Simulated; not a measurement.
KF as a honeycomb monolayer, relaxed with r2SCAN. In-plane lattice: a = 4.281 Å, b = 4.281 Å, γ = 120.0°; thickness between the outer nuclei 0.00 Å. K is surrounded by 3 F at 2.47 Å; F is surrounded by 3 K at 2.47 Å.

The questions ask for values computed with a PAW code on this geometry. The calculation is spin-unpolarised, and the structure need not be a phase that has been made.

Given (12×12×1 mesh): With r2SCAN the valence top lies at K and the conduction bottom at Γ, 5.67 eV higher; the smallest vertical gap, at Γ, is 5.82 eV.

Question: What does PBE give for the gap (12×12×1 mesh)?

Answer: PBE gives an indirect gap of 4.83 eV, from K to Γ; the least direct gap is 4.97 eV at Γ. The gap differs by -0.84 eV from r2SCAN's.

Question: Estimate the gap with r2SCANh on 6×6×1.

Answer: The r2SCANh gap is indirect, 6.52 eV (K to Γ), below the direct gap of 6.66 eV at Γ. The gap differs by +0.85 eV from r2SCAN's.

Question: How does the gap change from r2SCAN to HSE06 (6×6×1)?

Answer: With HSE06 the valence top lies at K and the conduction bottom at Γ, 6.54 eV higher; the smallest vertical gap, at Γ, is 6.66 eV. The gap differs by +0.87 eV from r2SCAN's.

Question: How does the gap change from r2SCAN to PBE0 (6×6×1)?

Answer: PBE0 gives an indirect gap of 7.23 eV, from K to Γ; the least direct gap is 7.35 eV at Γ. The gap differs by +1.56 eV from r2SCAN's.

Question: What do these levels agree on?

Answer: r2SCAN covers 49 % of the step from PBE to HSE06. Among these functionals the gap stays indirect.

The meshes of the hybrids are coarse, so their gaps aren't converged to the digits shown.

Set aside, since their points miss a band edge that the other levels read or their mesh is too coarse: r2SCAN0.

Run times: 8 timed runs behind this (inputs of 2 atoms) took 5.3 to 42 s of wall time each (median 16 s), on 2 threads of AMD EPYC 7R13 (Zen 3), plus one NVIDIA H100 GPU for 5 of the runs. Of these: PBE band structure, 9.1 s on 2 threads; r2SCAN single point, 13 s on 2 threads; PBE0 single point, 25 s on one NVIDIA H100 GPU, with 2 threads; r2SCANh single point, 42 s on one NVIDIA H100 GPU, with 2 threads. This isn't a like-for-like benchmark. The hosts were shared, and the program was a development build.
